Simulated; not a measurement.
Level of theory: DFT PBE, scalar-relativistic, plane waves, PAW. Settings: cutoff 420 eV, Γ-centred meshes spaced at most about 0.3 Å⁻¹, and about 0.25 Å⁻¹ or finer for metals (2π included), Gaussian smearing. No spin polarisation.

Each guess is relaxed in cell and atoms at zero pressure, on a coarse mesh first where it starts far from rest and then on a converged one. The steps can't lower the symmetry of the start, but it can rise. Energies are static (0 K, no zero-point motion).

Two unrelaxed guesses for Hf₅Br:

A.

```yaml
crystal:
  lattice:
    - [5.55227, 0.00000, 0.00000]
    - [0.00000, 5.55227, 0.00000]
    - [0.00000, 0.00000, 4.28099]
  atoms:
    - { symbol: Hf, position: [0.27105, 0.27105, 0.50000] }
    - { symbol: Hf, position: [0.72895, 0.72895, 0.50000] }
    - { symbol: Hf, position: [0.72895, 0.27105, 0.50000] }
    - { symbol: Hf, position: [0.27105, 0.72895, 0.50000] }
    - { symbol: Hf, position: [0.00000, 0.00000, 0.50000] }
    - { symbol: Br, position: [0.50000, 0.50000, 0.50000] }
```

B.

```yaml
crystal:
  lattice:
    - [5.83171, 0.00000, 0.00000]
    - [-2.91586, 5.05041, 0.00000]
    - [0.00000, 0.00000, 4.68009]
  atoms:
    - { symbol: Hf, position: [0.33333, 0.66667, 0.00000] }
    - { symbol: Hf, position: [0.66667, 0.33333, 0.00000] }
    - { symbol: Hf, position: [0.50000, 0.00000, 0.50000] }
    - { symbol: Hf, position: [0.50000, 0.50000, 0.50000] }
    - { symbol: Hf, position: [0.00000, 0.50000, 0.50000] }
    - { symbol: Br, position: [0.00000, 0.00000, 0.00000] }
```

Question: Where do they end, and which end is lower?

Answer: B ends lower, by 0.48 eV/atom. A: P4/mmm at 22.0 Å³/atom → P4/mmm at 28.4 Å³/atom; B: P6/mmm at 23.0 Å³/atom → P6/mmm at 25.9 Å³/atom. Counting Hf atoms around Br (those within 1.25 times the shortest such distance or 1.15 times the sum of covalent radii, 1.27 where that leaves under three; a plus sign parts nearer from farther groups), the end of A has Br 4 and the end of B has Br 6+12. End of A. Conventional cell: a = 7.550 Å, c = 2.986 Å. Around Hf on a site of symmetry m2m lie 1 Br at 2.59 Å, 1 Hf at 2.74 Å, 2 Hf at 2.99 Å, 2 Hf at 3.67 Å and 2 Hf at 3.88 Å; around Hf on a site of symmetry 4/mmm lie 4 Hf at 2.74 Å and 2 Hf at 2.99 Å; Br is surrounded by 4 Hf at 2.59 Å and 2 Br at 2.99 Å. End of B. Conventional cell: a = 5.994 Å, c = 4.993 Å. Hf on a site of symmetry -6m2 has 6 Hf at 3.04 Å, 3 Br at 3.46 Å and 3 Hf at 3.46 Å; Hf on a site of symmetry mmm is surrounded by 8 Hf at 3.00–3.04 Å and 4 Br at 3.90 Å; around Br lie 6 Hf at 3.46 Å and 12 Hf at 3.90 Å.

Ends held by symmetry can be saddle points. Neither end is the lowest form computed: that has space group P-62m (No. 189) and lies 0.57 eV/atom below the better end. Even the lowest of the cells shown lies +0.78 eV/atom against the elements. These runs have no spin–orbit coupling, which can matter for Hf. A magnetic state wasn't ruled out in cells without spin, among them P6/mmm, P4/mmm. Some types were kept out of the candidates beforehand, so the set may lack a known form.
